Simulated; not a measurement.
## What a trial cell of SbI relaxes into

Computed with DFT PBE, scalar-relativistic, plane waves, PAW. Cutoff 420 eV, Γ-centred k mesh, Gaussian smearing, no spin polarisation in the final step.

The start puts SbI on the sites of a reported CoO cell (I4/mmm, No. 139), with Sb in place of Co, I in place of O, at a guessed volume.

```
CELL_PARAMETERS angstrom
-2.39618 2.39618 3.34837
2.39618 -2.39618 3.34837
2.39618 2.39618 -3.34837
ATOMIC_POSITIONS crystal
Sb 0.00000 0.00000 0.00000
I 0.50000 0.50000 0.00000
```

Cell and atoms relax at zero pressure; the relaxation can't lower the symmetry of the start.

Energies over the elements count from the elements' standard structures at the same level, with no empirical corrections.

(1) What does it relax into?

(2) What are its volume, energy, density and gap?

Answers

(1) It ends in Fm-3m (No. 225). The result has the rock salt structure. Conventional cell: a = 6.595 Å. Around Sb lie 6 I at 3.30 Å; I is coordinated by 6 Sb at 3.30 Å.

```cif
data_structure
_symmetry_space_group_name_H-M 'Fm-3m'
_symmetry_Int_Tables_number 225
_cell_length_a 6.5953
_cell_length_b 6.5953
_cell_length_c 6.5953
_cell_angle_alpha 90.000
_cell_angle_beta 90.000
_cell_angle_gamma 90.000
_cell_volume 286.88
loop_
_atom_site_label
_atom_site_type_symbol
_atom_site_symmetry_multiplicity
_atom_site_Wyckoff_symbol
_atom_site_fract_x
_atom_site_fract_y
_atom_site_fract_z
_atom_site_occupancy
Sb1 Sb 4 a 0.00000 0.00000 0.00000 1
I1 I 4 b 0.50000 0.00000 0.00000 1
```

(2) The volume per atom is 35.86 Å³. The density is 5.76 g/cm³ and the energy over the elements is 0.40 eV/atom. The gap on the 16×16×16 mesh is 0 eV (a metal).

The final run used a 16×16×16 mesh on its 2-atom cell and 0.10 eV smearing. The k mesh leaves about 4 meV/atom of noise in metals. Spin–orbit coupling is left out. Symmetry constrained the relaxation, so the result can be a saddle point. The steps took roughly 120 core-seconds in all.

Cost: 3 runs of about 1.9 core-minutes in all, on Intel Xeon 6975P-C (Granite Rapids) (shared hosts).